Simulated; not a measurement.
The calculation used an electronic-structure code, DFT PBE, scalar-relativistic, plane waves, PAW. All cells share a 420 eV cutoff and Γ-centred k meshes spaced at most about 0.3 Å⁻¹ (about 0.25 or finer for metals, 2π included). No spin polarisation.

These are static total energies at zero pressure.

Question: Order these relaxed structures of SnS4 by energy, lowest first, with the energy over the lowest of them.
A. Space group P4/mmm (No. 123), tetragonal, a = 4.427 Å, c = 5.789 Å. Sn has 2 S at 2.89 Å, 4 S at 3.13 Å and 8 S at 3.64 Å; around S on a site of symmetry mmm lie 2 S at 2.21 Å, 4 S at 3.13 Å, 4 S at 3.64 Å and 4 Sn at 3.64 Å; around S on a site of symmetry 4/mmm lie 4 S at 2.21 Å and 2 Sn at 2.89 Å; S on a second site of symmetry 4/mmm is surrounded by 4 Sn at 3.13 Å and 8 S at 3.64 Å.
B. Space group I-43m (No. 217), cubic, a = 6.261 Å. Sn has 4 S at 2.46 Å and 4 S at 2.97 Å; around S lie 1 Sn at 2.46 Å, 1 Sn at 2.97 Å and 6 S at 3.16 Å.

Answer: A (0 meV/atom), B (76 meV/atom). Counting S atoms around Sn (those within 1.25 times the shortest such distance or 1.15 times the sum of covalent radii, 1.27 where that leaves under three; a plus sign parts nearer from farther groups; the shortest distance is added where it exceeds 1.18 times the sum of covalent radii): A has Sn 6 from 2.9 Å; B has Sn 4+4. A holds S–S nets (shortest 2.21 Å); in B the shortest S–S distance is 3.16 Å. Both come from invented guesses. The lowest form computed isn't among them: it has space group R-3m (No. 166), 26.7 Å³/atom and lies 0.52 eV/atom below the best shown. Even the lowest of the cells shown lies +0.56 eV/atom against the elements.

Cells relaxed within their symmetry can be saddle points. Some types were kept out of the candidates beforehand, so the set may lack a known form.
